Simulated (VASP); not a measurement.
# Pt (P3_121) in VASP: further runs

One crystal, Pt, is run at these levels: PBEsol; tasks: single point, relaxation of cell and atoms.

Everything below comes from runs of VASP 6.6.1. Logs are shortened: lines on timing, memory, paths and dates and some standing lists are left out, and cuts for length are marked.

## Step 1: Starting point

The structure is trigonal, space group P3_121 (No. 152). Conventional cell: a = 3.666 Å, b = 3.666 Å, c = 4.159 Å, α = 90.00°, β = 90.00°, γ = 120.00°. Around Pt (site symmetry 2) lie 2 Pt at 1.99 Å.

The cell was built by a generator and needn't be a form met in nature.

## Step 2: Single point, PBEsol

Contents of INCAR:

```
PREC = Accurate
ENCUT = 520
EDIFF = 1E-7
ISMEAR = 0
SIGMA = 0.1
LREAL = False
LASPH = True
NELM = 100
ALGO = Normal
ISIF = 2
LWAVE = False
LCHARG = False
GGA = PS
NBANDS = 22
```

Contents of KPOINTS:

```
regular mesh
0
Gamma
  6 6 4
```

Contents of POSCAR:

```
Pt
1.0
    3.6656485145      0.0000000000      0.0000000000
   -1.8328242573      3.1745447349      0.0000000000
    0.0000000000      0.0000000000      4.1588009468
Pt
3
Direct
    0.2254000000      0.0000000000      0.3333333333
    0.0000000000      0.2254000000      0.6666666667
    0.7746000000      0.7746000000      0.0000000000
```

Potentials or basis: VASP PAW PBE potentials, release 64 (Pt).

Started as:

```sh
$ cat potpaw_PBE.64/Pt/POTCAR > POTCAR
$ mpirun -np 1 vasp_std > vasp.out
```

OUTCAR:

```text
PREC = Accurate
   ENCUT = 520
   EDIFF = 1E-7
   ISMEAR = 0
   LREAL = False
   LASPH = True
   NELM = 100
   ISIF = 2
   GGA = PS

 ion  position               nearest neighbor table
   1  0.225  0.000  0.333-   3 1.99   2 1.99   3 2.88   3 2.88   2 2.88   2 2.88   2 3.12   3 3.12

   2  0.000  0.225  0.667-   3 1.99   1 1.99   3 2.88   3 2.88   1 2.88   1 2.88   1 3.12   3 3.12

   3  0.775  0.775  0.000-   1 1.99   2 1.99   2 2.88   1 2.88   1 2.88   2 2.88   1 3.12   2 3.12

  LATTYP: Found a hexagonal cell.
 ALAT       =     3.6656485145
 C/A-ratio  =     1.1345334749

  Lattice vectors:

 A1 = (   3.6656485145,   0.0000000000,   0.0000000000)
 A2 = (  -1.8328242573,   3.1745447349,   0.0000000000)
 A3 = (   0.0000000000,   0.0000000000,   4.1588009468)

Analysis of symmetry for initial positions (statically):
=====================================================================
 Subroutine PRICEL returns:
 Original cell was already a primitive cell.

 Routine SETGRP: Setting up the symmetry group for a
 hexagonal supercell.

 Subroutine GETGRP returns: Found  6 space group operations
 (whereof  2 operations were pure point group operations)
 out of a pool of 24 trial point group operations.

The static configuration has the point symmetry C_2 .
 The point group associated with its full space group is D_3 .

Analysis of symmetry for dynamics (positions and initial velocities):
=====================================================================
 Subroutine PRICEL returns:
 Original cell was already a primitive cell.

 Routine SETGRP: Setting up the symmetry group for a
 hexagonal supercell.

 Subroutine GETGRP returns: Found  6 space group operations
 (whereof  2 operations were pure point group operations)
 out of a pool of 24 trial point group operations.

The dynamic configuration has the point symmetry C_2 .
 The point group associated with its full space group is D_3 .

 Subroutine INISYM returns: Found  6 space group operations
 (whereof  2 operations are pure point group operations),
 and found     1 'primitive' translations

----------------------------------------------------------------------------------------

                                     Primitive cell

  volume of cell :      48.3950

  direct lattice vectors                    reciprocal lattice vectors
     3.665648514  0.000000000  0.000000000     0.272803024  0.157502899  0.000000000
    -1.832824257  3.174544735  0.000000000     0.000000000  0.315005799  0.000000000
     0.000000000  0.000000000  4.158800947     0.000000000  0.000000000  0.240453922

  length of vectors
     3.665648514  3.665648515  4.158800947     0.315005799  0.315005799  0.240453922

  position of ions in fractional coordinates (direct lattice)
     0.225400000  0.000000000  0.333333333
     0.000000000  0.225400000  0.666666667
     0.774600000  0.774600000  0.000000000

  ion indices of the primitive-cell ions
   primitive index   ion index
                 1           1
                 2           2
                 3           3

----------------------------------------------------------------------------------------

 KPOINTS: regular mesh

Automatic generation of k-mesh.
 Grid dimensions read from file:
 generate k-points for:    6    6    4

 Generating k-lattice:

  Cartesian coordinates                     Fractional coordinates (reciprocal lattice)
     0.045467171  0.026250483  0.000000000     0.166666667  0.000000000  0.000000000
     0.000000000  0.052500966  0.000000000     0.000000000  0.166666667  0.000000000
     0.000000000  0.000000000  0.060113481     0.000000000  0.000000000  0.250000000

  Length of vectors
     0.052500966  0.052500966  0.060113481

  Shift w.r.t. Gamma in fractional coordinates (k-lattice)
     0.000000000  0.000000000  0.000000000

 Subroutine IBZKPT returns following result:
 ===========================================

 Found     24 irreducible k-points:

 Following reciprocal coordinates:
            Coordinates               Weight
  0.000000  0.000000  0.000000      1.000000
  0.166667 -0.000000  0.000000      6.000000
  0.333333 -0.000000  0.000000      6.000000
  0.500000  0.000000  0.000000      3.000000
  0.166667  0.166667  0.000000      6.000000
  0.333333  0.166667  0.000000     12.000000
[... 16 lines left out ...]
  0.333333  0.166667  0.500000     12.000000
  0.333333  0.333333  0.500000      2.000000
   k-points           NKPTS =     24   k-points in BZ     NKDIM =     24   number of bands    NBANDS=     22
   number of dos      NEDOS =    301   number of ions     NIONS =      3
   total plane-waves  NPLWV =  25088
   dimension x,y,z NGX =    28 NGY =   28 NGZ =   32
   dimension x,y,z NGXF=    56 NGYF=   56 NGZF=   64
   ions per type =               3
   NGX,Y,Z   is equivalent  to a cutoff of  12.70, 12.70, 12.79 a.u.
   NGXF,Y,Z  is equivalent  to a cutoff of  25.40, 25.40, 25.58 a.u.
 SYSTEM =  unknown system
[... 40 lines left out ...]
 non-spin polarized calculation
 Gauss-broadening in eV      SIGMA  =   0.10
  energy-cutoff  :      520.00
  volume of cell :       48.39
 maximum number of plane-waves:      1314
 NGX is ok and might be reduce to    28

 number of electron      30.0000000 magnetization

 Free energy of the ion-electron system (eV)
  ---------------------------------------------------
  ext. energy  EPLUGINS =         0.00000000
  ---------------------------------------------------
  free energy    TOTEN  =        -9.13374668 eV

  energy without entropy =       -9.12066750  energy(sigma->0) =       -9.12720709

 E-fermi :  10.9366     XC(G=0): -12.9300

 val. band max:       10.8763859889   @ k =   0.5000   0.0000   0.5000
 cond. band min:      10.9590839497   @ k =   0.5000   0.0000   0.2500
 fundamental gap:      0.0826979608
 Fermi energy:        10.9365989874

 k-point     1 :       0.0000    0.0000    0.0000
  band No.  band energies     occupation
      1       0.5816      2.00000
      2       1.6242      2.00000
      3       1.6242      2.00000
      4       2.4958      2.00000
      5       2.7113      2.00000
      6       2.7113      2.00000
[... 14 lines left out ...]
     21      21.4303      0.00000
     22      22.5878      0.00000

 k-point     2 :       0.1667   -0.0000    0.0000
  band No.  band energies     occupation
      1       1.0883      2.00000
      2       1.7208      2.00000
      3       1.7602      2.00000
      4       2.3861      2.00000
      5       2.7918      2.00000
      6       2.8852      2.00000
[... 14 lines left out ...]
     21      20.3992      0.00000
     22      23.5478      0.00000

 k-point     3 :       0.3333   -0.0000    0.0000
  band No.  band energies     occupation
      1       1.6163      2.00000
      2       2.0768      2.00000
      3       2.1792      2.00000
      4       2.6596      2.00000
      5       3.1005      2.00000
      6       3.2403      2.00000
[... 14 lines left out ...]
     21      19.2331      0.00000
     22      22.8244      0.00000

 k-point     4 :       0.5000    0.0000    0.0000
  band No.  band energies     occupation
      1       1.5306      2.00000
      2       2.3022      2.00000
      3       2.3288      2.00000
      4       3.1813      2.00000
      5       3.2247      2.00000
      6       3.7227      2.00000
[... 14 lines left out ...]
     21      19.6268      0.00000
     22      22.1831      0.00000

 k-point     5 :       0.1667    0.1667    0.0000
  band No.  band energies     occupation
      1       1.7188      2.00000
      2       1.8632      2.00000
      3       2.1063      2.00000
      4       2.4255      2.00000
      5       2.8636      2.00000
      6       3.2103      2.00000
[... 417 lines left out ...]
 k-point    22 :       0.1667    0.1667    0.5000
  band No.  band energies     occupation
      1       1.9104      2.00000
      2       2.2669      2.00000
      3       2.4234      2.00000
      4       2.5689      2.00000
      5       3.6406      2.00000
      6       3.6913      2.00000
[... 14 lines left out ...]
     21      18.1123      0.00000
     22      23.1123      0.00000

 k-point    23 :       0.3333    0.1667    0.5000
  band No.  band energies     occupation
      1       1.9307      2.00000
      2       2.4557      2.00000
      3       2.6106      2.00000
      4       2.7587      2.00000
      5       3.7190      2.00000
      6       3.8838      2.00000
[... 14 lines left out ...]
     21      17.1815      0.00000
     22      24.8695      0.00000

 k-point    24 :       0.3333    0.3333    0.5000
  band No.  band energies     occupation
      1       1.9724      2.00000
      2       2.7121      2.00000
      3       2.7121      2.00000
      4       2.7365      2.00000
      5       3.9014      2.00000
      6       3.9014      2.00000
[... 14 lines left out ...]
     21      14.7640      0.00000
     22      27.0143      0.00000

------------------------ aborting loop because EDIFF is reached ----------------------------------------

  FORCE on cell =-STRESS in cart. coord.  units (eV):
  Direction    XX          YY          ZZ          XY          YZ          ZX
  --------------------------------------------------------------------------------------
  -------------------------------------------------------------------------------------
  Total       24.4657115     24.4657115     55.9148223     -0.0000000     -0.0000000      0.0000000
  in kB      809.9683106    809.9683106   1851.1308824     -0.0000000     -0.0000000      0.0000000
  external PRESSURE =    1157.0225012 kB  Pullay stress =       0.0000000 kB

 VOLUME and BASIS-vectors are now :
 -----------------------------------------------------------------------------
  energy-cutoff  :      520.00
  volume of cell :       48.39
      direct lattice vectors                 reciprocal lattice vectors
     3.665648514  0.000000000  0.000000000     0.272803024  0.157502899  0.000000000
    -1.832824257  3.174544735  0.000000000     0.000000000  0.315005799  0.000000000
     0.000000000  0.000000000  4.158800947     0.000000000  0.000000000  0.240453922

 POSITION                                       TOTAL-FORCE (eV/Angst)
 -----------------------------------------------------------------------------------
      0.82624      0.00000      1.38627        22.632155     -0.000000     -0.000000
     -0.41312      0.71554      2.77253       -11.316077     19.600021      0.000000
      1.41971      2.45900      0.00000       -11.316077    -19.600021      0.000000
 -----------------------------------------------------------------------------------
    total drift:                                0.000004      0.000006     -0.000000

  FREE ENERGIE OF THE ION-ELECTRON SYSTEM (eV)
  ---------------------------------------------------
  free  energy   TOTEN  =        -9.1337466771 eV

  energy  without entropy=       -9.1206675017  energy(sigma->0) =       -9.12720709
```

Run time: 24 s. Hardware: 1 thread of Intel Xeon Platinum 8559C (Emerald Rapids), shared host; peak memory 0.16 GiB.

Results:

| Property | Result |
| --- | --- |
| Free energy | -9.1337 eV |
| Pressure | 115.7 GPa |
| Largest force | 22.632 eV/Å |
| Band gap on the k mesh | none (metal or under the smearing width) |

Forces on the atoms (eV/Å):
```
Pt   22.632   0.000   0.000
Pt  -11.316  19.600   0.000
Pt  -11.316 -19.600   0.000
```

Levels at points of the mesh, in eV from the Fermi level:
```tsv
k point	band 13	band 14	band 15	band 16	band 17	band 18
(0.00, 0.00, 0.00)	-0.37	-0.37	0.46	0.66	3.37	3.37
(0.50, 0.00, 0.00)	-2.18	-1.41	-1.07	-0.11	0.99	5.06
(0.00, 0.00, 0.50)	-1.00	-1.00	0.30	1.62	1.62	9.31
(0.50, 0.00, 0.50)	-1.40	-1.37	-0.25	-0.06	1.09	1.25
```

Caveat: the k mesh is coarse (spacing up to 0.38 Å⁻¹), so the values aren't converged; the pressure on the cell as given is tens of GPa; the PAW data sets were made with another functional, which shifts forces and pressure a little.

## Step 3: Single point, PBEsol

This run uses another cell than the first one: it holds 1 atom, not 3.

Contents of INCAR:

```
  PREC = Accurate
  ENCUT = 520
  EDIFF = 1E-6
  ISMEAR = 0
  SIGMA = 0.1
  LREAL = False
  LASPH = True
  NELM = 100
  ALGO = Normal
  ISIF = 2
  LWAVE = False
  LCHARG = False
  GGA = PS
  NBANDS = 11
```

Contents of KPOINTS:

```
regular mesh
0
Gamma
  21 21 21
```

Contents of POSCAR:

```
Pt
1.0
    1.8281391954      1.0554766566      1.4954287951
   -1.8281391954      1.0554766566      1.4954287951
    0.0000000000     -2.1109533132      1.4954287951
Pt
1
Direct
    0.5000000000      0.5000000000      0.5000000000
```

Potentials or basis: VASP PAW PBE potentials, release 64 (Pt).

Started as:

```sh
$ cat potpaw_PBE.64/Pt/POTCAR > POTCAR
$ mpirun -np 1 vasp_std > vasp.out
```

It took 80 s on 1 thread of Intel Xeon Platinum 8559C (Emerald Rapids), shared host; peak memory 0.26 GiB.

The run converged. Its results:

* Free energy: -6.4285 eV
* Pressure: -0.4 GPa
* Band gap on the k mesh: none (metal or under the smearing width)

Levels at points of the mesh, in eV from the Fermi level:
```csv
k point,band 3,band 4,band 5,band 6,band 7,band 8
"(0.00, 0.00, 0.00)",-6.01,0.34,0.34,0.34,15.35,15.37
```

Caveat: the PAW data sets were made with another functional, which shifts forces and pressure a little. The run has no spin-orbit coupling, so splittings on Pt are missing.

## Step 4: Relaxation of cell and atoms, PBEsol

This run uses another cell than the first one: it holds 1 atom, not 3.

Contents of INCAR:

```
ALGO = Normal ; EDIFF = 1E-6
EDIFFG = -0.01 ; ENCUT = 600
GGA = PS ; IBRION = 2
ISIF = 3 ; ISMEAR = 0
LASPH = True ; LCHARG = False
LREAL = False ; LWAVE = False
NELM = 80 ; NSW = 100
PREC = Accurate ; SIGMA = 0.1
```

Contents of KPOINTS:

```
k-points
0
Gamma
  21 21 21
```

Contents of POSCAR:

```
Pt
1.0
    1.9490880336      1.1253065009      1.2959615996
   -1.9490880336      1.1253065009      1.2959615996
    0.0000000000     -2.2506130018      1.2959615996
Pt
1
Direct
    0.5000000000      0.5000000000      0.5000000000
```

Started as:

```sh
$ cat potpaw_PBE.64/Pt/POTCAR > POTCAR
$ mpirun -np 1 vasp_std > vasp.out
```

Run time: 13 min. Hardware: 1 thread of Intel Xeon Platinum 8559C (Emerald Rapids), shared host; peak memory 0.38 GiB.

It converged, with:

| Property | Result |
| --- | --- |
| Free energy | -6.4277 eV |
| Relaxed volume | 17.29 Å³/atom |
| Relaxed cell | a = 2.586 Å, b = 2.586 Å, c = 2.586 Å, α = 90.14°, β = 90.14°, γ = 90.14° |
| Space group after relaxing (to 0.05 Å) | Pm-3m (No. 221) |
| Energy gained by relaxing | 15.3 meV/atom |
| Ionic steps | 29 |
| Pressure after relaxing | -0.1 GPa |
| Band gap on the k mesh | none (metal or under the smearing width) |

The path:
| step | energy change (eV) | largest force (eV/Å) | pressure (GPa) | volume (Å³) |
| --- | --- | --- | --- | --- |
| 1 | 0.0000 | 0.0000 | -0.21 | 17.05 |
| 2 | 0.0000 | 0.0000 | 0.58 | 17.00 |
| 3 | 0.0000 | 0.0000 | 0.12 | 17.03 |
| 4 | -0.0001 | 0.0000 | 0.18 | 17.03 |
| 5 | -0.0002 | 0.0000 | 0.36 | 17.03 |
| 6 | -0.0007 | 0.0000 | 0.77 | 17.03 |
| 7 | -0.0022 | 0.0000 | 1.56 | 17.02 |
| 8 | -0.0059 | 0.0000 | 3.12 | 16.98 |
| 9 | -0.0061 | 0.0000 | 6.47 | 16.82 |
| 10 | -0.0052 | 0.0000 | 6.86 | 16.79 |
| 11 | -0.0052 | 0.0000 | 6.85 | 16.79 |
| 12 | -0.0052 | 0.0000 | 6.85 | 16.79 |
| 13 | -0.0052 | 0.0000 | 6.85 | 16.79 |
| 14 | -0.0052 | 0.0000 | 6.85 | 16.80 |
| 15 | -0.0052 | 0.0000 | 6.85 | 16.80 |
| 16 | -0.0052 | 0.0000 | 6.84 | 16.80 |
| 17 | -0.0053 | 0.0000 | 6.83 | 16.80 |
| 18 | -0.0053 | 0.0000 | 6.80 | 16.80 |
| 19 | -0.0052 | 0.0000 | 6.73 | 16.80 |
| 20 | -0.0053 | 0.0000 | 6.75 | 16.80 |
| 21 | -0.0054 | 0.0000 | 6.72 | 16.80 |
| 22 | -0.0056 | 0.0000 | 6.64 | 16.81 |
| 23 | -0.0061 | 0.0000 | 6.48 | 16.82 |
| 24 | -0.0070 | 0.0000 | 6.16 | 16.84 |
| 25 | -0.0086 | 0.0000 | 5.52 | 16.89 |
| 26 | -0.0113 | 0.0000 | 4.19 | 16.98 |
| 27 | -0.0146 | 0.0000 | 1.73 | 17.15 |
| 28 | -0.0132 | 0.0000 | -2.80 | 17.52 |
| 29 | -0.0153 | 0.0000 | -0.05 | 17.29 |

Final structure:
```xyz
1
Lattice="1.8306 1.0569 1.4893 -1.8306 1.0569 1.4893 0.0000 -2.1138 1.4893" Properties=species:S:1:pos:R:3 pbc="T T T"
Pt    0.0000    0.0000    2.2340
```

Levels at points of the mesh, in eV from the Fermi level:
```tsv
k point	band 3	band 4	band 5	band 6	band 7	band 8
(0.00, 0.00, 0.00)	-6.02	0.34	0.34	0.34	15.36	15.36
```

Caveat: the PAW data sets were made with another functional, which shifts forces and pressure a little.

## Step 5: Single point, PBEsol

This run uses another cell than the first one: it holds 12 atoms, not 3.

Contents of INCAR:

```
SYSTEM = Pt
  PREC = Accurate
  ENCUT = 520
  EDIFF = 1E-7
  ISMEAR = 0
  SIGMA = 0.1
  LREAL = .False.
  LASPH = .True.
  NELM = 100
  ALGO = Fast
  ISIF = 2
  LWAVE = .False.
  LCHARG = .True.
  GGA = PS
  LELF = .True.
  LVHAR = .True.
  NBANDS = 72
```

Contents of KPOINTS:

```
Automatic mesh
0
Gamma
  3 3 3
  0 0 0
```

Contents of POSCAR:

```
Pt
1.0
    3.2456362395      1.8738689566      5.5351150598
   -3.2456362395      1.8738689566      5.5351150598
    0.0000000000     -3.7477379131      5.5351150598
Pt
12
Direct
    0.0101900000      0.6536100000      0.0101900000
    0.0101900000      0.0101900000      0.6536100000
    0.6536100000      0.0101900000      0.0101900000
    0.9898100000      0.3463900000      0.9898100000
    0.3463900000      0.9898100000      0.9898100000
    0.9898100000      0.9898100000      0.3463900000
    0.2211800000      0.6306000000      0.2211800000
    0.2211800000      0.2211800000      0.6306000000
    0.6306000000      0.2211800000      0.2211800000
    0.7788200000      0.3694000000      0.7788200000
    0.3694000000      0.7788200000      0.7788200000
    0.7788200000      0.7788200000      0.3694000000
```

Started as:

```sh
$ cat potpaw_PBE.64/Pt/POTCAR > POTCAR
$ mpirun -np 1 vasp_std > vasp.out
```

Run time: 75 s. Hardware: 1 thread of Intel Xeon 6975P-C (Granite Rapids), shared host; peak memory 0.36 GiB.

It converged, with:

```
Free energy            : -58.0554 eV
Pressure               : 85.4 GPa
Largest force          : 10.169 eV/Å
Band gap on the k mesh : none (metal or under the smearing width)
```

Forces on the atoms (eV/Å):
```
Pt   3.859 -2.228 -2.033
Pt   0.000  4.456 -2.033
Pt  -3.859 -2.228 -2.033
Pt  -3.859  2.228  2.033
Pt   3.859  2.228  2.033
Pt   0.000 -4.456  2.033
Pt   8.637 -4.987  1.988
Pt   0.000  9.973  1.988
Pt  -8.637 -4.987  1.988
Pt  -8.637  4.987 -1.988
Pt   8.637  4.987 -1.988
Pt   0.000 -9.973 -1.988
```

Stress tensor (GPa, compression positive):
```
81.59  0.00  0.00
 0.00 81.59  0.00
 0.00  0.00 93.06
```

Levels at points of the mesh, in eV from the Fermi level:
```csv
k point,band 57,band 58,band 59,band 60,band 61,band 62,band 63,band 64
"(0.00, 0.00, 0.00)",-0.20,-0.20,-0.02,-0.02,0.06,0.08,0.08,0.55
```

Caveat: the k mesh is coarse (spacing up to 0.39 Å⁻¹), so the values aren't converged; the pressure on the cell as given is tens of GPa; the PAW data sets were made with another functional, which shifts forces and pressure a little.

## Step 6: The runs side by side

```csv
task,cell,k mesh,cutoff (eV),mesh quality,gap on the mesh (eV),pressure (GPa),largest force (eV/Å)
single point,"P3_121, 16.13 Å³/atom",6 × 6 × 4,520,coarse,none,115.7,22.63
single point,"R-3m, 17.31 Å³/atom",21 × 21 × 21,520,not flagged,none,-0.4,-
relaxation of cell and atoms,relaxed,21 × 21 × 21,600,not flagged,none,-0.1,-
single point,"R-3m, 16.83 Å³/atom",3 × 3 × 3,520,coarse,none,85.4,10.17
```

Alike in all rows: level PBEsol; potentials or basis VASP PAW PBE potentials, release 64 (Pt); no spin polarisation; smearing gaussian 0.1 eV.

Caveats: some runs use coarse meshes; the PAW data sets were made with another functional, which shifts forces and pressure a little; the pressure on the cell as given is tens of GPa (some runs).

Total energies depend on the potentials used, so only differences within one code and one set of settings carry meaning.
